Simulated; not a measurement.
¹⁷O NMR of the central transition in Na₂TiSi₄H₄O₁₃

Cell: a diffraction structure from the COD whose atoms were relaxed with PBE, the cell held.

Space group P42_12 (No. 90); a = 7.3740, c = 10.7090 Å.

```
site  Wyckoff  site symmetry       x       y       z
  Na       4d            2..  0.0000  0.0000  0.1653
  Ti       2c            4..  0.0000  0.5000  0.2164
  Si       8g              1  0.3206  0.2429  0.3537
   H       8g              1  0.1286  0.2811  0.0120
 O23       8g              1  0.2468  0.0386  0.3236
 O31       8g              1  0.2311  0.3879  0.2607
 O39       2c            4..  0.0000  0.5000  0.0546
 O41       4f            ..2  0.2872  0.2872  0.5000
 O45       4e            ..2  0.1501  0.1501  0.0000
```

One atom of each set is listed.

Method: Kohn–Sham DFT, r2SCAN, plane waves and PAW, scalar-relativistic, 500 eV cutoff, Γ-centred 3×3×2 k-points, Fermi–Dirac smearing 0.02 eV.

¹⁷O has I = 5/2 and Q = -25.58 mb (Pyykkö 2018); at 21.1 T its Larmor frequency is ν₀ = 121.8 MHz. Only the quadrupole interaction is simulated: positions count from each site's isotropic chemical shift, and J coupling is left out, as are shift anisotropy and dipolar coupling, which fast spinning averages.

Q: Simulate the second-order pattern (fast magic-angle spinning, Gaussian broadening 0.09 kHz) of site O31 (1 Si at 1.60 Å, 1 Ti at 1.95 Å, angle 142°; also 1 Na at 2.38 Å).

A: The calculation gives C_Q = -3.69 MHz and η = 0.42, so ν_Q = 0.553 MHz and the centre of gravity lies at -5.83 ppm (-0.711 kHz).

(offset (kHz), height): (-1.801, 0), (-1.722, 5), (-1.643, 9), (-1.565, 10), (-1.486, 10), (-1.407, 11), (-1.328, 20), (-1.249, 35), (-1.170, 41), (-1.092, 48), (-1.013, 72), (-0.934, 100), (-0.855, 82), (-0.776, 73), (-0.698, 72), (-0.619, 77), (-0.540, 93), (-0.461, 99), (-0.382, 76), (-0.304, 63), (-0.225, 56), (-0.146, 48), (-0.067, 19), (0.012, 1)

At O31 V_zz points along the shorter of its two bonds, to Si (within 9°).

The largest force is 0.4 eV/Å, so the atoms aren't at the calculated equilibrium and relaxing them would move these values. The entry's hydrogen positions were far off; the other atoms hardly move on relaxation.

Hardware: 1 thread of Arm Neoverse V2 (aarch64; 8 cores open to the job, memory cap 3.0 GiB, no GPU), a shared host with a load of 0.5 a core. Wall time 2.8 min, CPU time 2.8 min, peak memory 2 GiB.
